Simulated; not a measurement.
# CaI3: from a trial structure to a relaxed crystal

These are results of DFT PBE, scalar-relativistic, plane waves, PAW, not measurements. Cutoff 420 eV, Γ-centred k mesh, Gaussian smearing, no spin polarisation in the final step.

The start puts CaI3 on the anti-Li3N structure type (P6/mmm, No. 191), with Ca in place of N, I in place of Li, at a guessed volume.

```xyz
4
Lattice="5.6286 0.0000 0.0000 -2.8143 4.8745 0.0000 0.0000 0.0000 5.9404" Properties=species:S:1:pos:R:3 pbc="T T T"
Ca    0.0000    0.0000    0.0000
I     0.0000    0.0000    2.9702
I     0.0000    3.2497    0.0000
I     2.8143    1.6248    0.0000
```

Cell and atoms relax at zero pressure; the relaxation can't lower the symmetry of the start.

Formation energies are uncorrected and refer to the elements' standard structures at the same level.

Task: Describe the relaxed structure.

Result: It keeps P6/mmm (No. 191). The result has the Li3N structure. Conventional cell: a = 5.934 Å, c = 6.044 Å. Ca has 2 I at 3.02 Å and 6 I at 3.43 Å; I on Wyckoff site b (1 atom of the primitive cell) has 2 Ca at 3.02 Å; I on Wyckoff site c (2 atoms of the primitive cell) has 3 Ca at 3.43 Å and 3 I at 3.43 Å.

Space group P6/mmm (No. 191). a = 5.934 Å, b = 5.934 Å, c = 6.044 Å, α = 90.00°, β = 90.00°, γ = 120.00°
| atom | site | symmetry | x | y | z |
| --- | --- | --- | --- | --- | --- |
| Ca | 1a | 6/mmm | 0.0000 | 0.0000 | 0.0000 |
| I | 1b | 6/mmm | 0.0000 | 0.0000 | 0.5000 |
| I | 2c | -6m2 | 0.3333 | 0.6667 | 0.0000 |

Task: What are its volume, energy, density and gap?

Result: The volume per atom is 46.08 Å³ and the density is 3.79 g/cm³. The energy over the elements is -0.95 eV/atom and the gap on the 12×12×8 mesh is 0 eV (a metal).

The final run used a 12×12×8 mesh on its 4-atom cell and 0.10 eV smearing. For metals, differences of a few meV/atom aren't resolved. Spin–orbit coupling is left out. A structure relaxed within its symmetry needn't be a true minimum.

Cost: 3 runs of about 4.4 core-minutes in all, on Arm Neoverse V1 (shared hosts).